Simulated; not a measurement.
The elements of this relaxed trial crystal are hidden behind letters.

```
lattice vectors (Å)
   3.8697    0.0000    0.0000
  -1.9348    3.3512    0.0000
   0.0000    0.0000    9.6452
fractional positions
X 0.6667 0.3333 0.3336
X 0.3333 0.6667 0.6664
Z 0.0000 0.0000 0.0000
Q 0.3333 0.6667 0.1881
Q 0.0000 0.0000 0.5000
Q 0.6667 0.3333 0.8119
```

Theory: DFT PBE, scalar-relativistic, plane waves, PAW. The final run on the 6-atom cell used 420 eV, a Γ-centred 12×12×4 mesh, 0.10 eV smearing and no spin polarisation.

```
Space group                                : P-3m1 (No. 164)
Conventional cell                          : a = 3.870 Å, c = 9.645 Å
Volume per atom                            : 20.85 Å³
Density                                    : 6.19 g/cm³
Energy over the elements                   : +0.05 eV/atom
Gap on the 12×12×4 mesh of the 6-atom cell : 0 eV (a metal)
```

Energies are uncorrected and count from the elements' standard states at the same level.

Question: X is an s-block element of period 2, Z is a d-block element of period 4 and Q is a p-block element of period 5. Which elements are they?

Answer: X = Be, Z = Zn, Q = Te, so the formula is Be2ZnTe3. Density times volume gives a mean mass of 6.19 × 20.85/1.6605 = 77.7 u per atom, and this set has 77.7 u. Be has 6 Te at 2.64–2.75 Å; around Zn lie 6 Te at 2.88 Å; around Te on a site of symmetry 3m lie 3 Be at 2.64 Å and 3 Zn at 2.88 Å; 1 more site not described. Other sets within the hints have nearly the same mass, so mass alone doesn't settle it; this one was computed.

Spin–orbit coupling, which can matter for Te, is left out. Symmetry constrained the relaxation, so the result can be a saddle point.

Wall-clock times with 6 atoms in the input, where recorded: PBE single point, 2.4 s; PBE cell relaxation (2 runs), 10 to 66 s each. They ran on one thread of Intel Xeon Platinum 8488C (Sapphire Rapids). Launch command: `dft run input.yaml --threads 1 --pin off --max-ram 2560MiB --backend cpu --events-out ev --progress --plain --runs-dir out`. The times give a sense of scale, and aren't a controlled comparison. The hosts were shared, so the times are rough. The program was a development build.
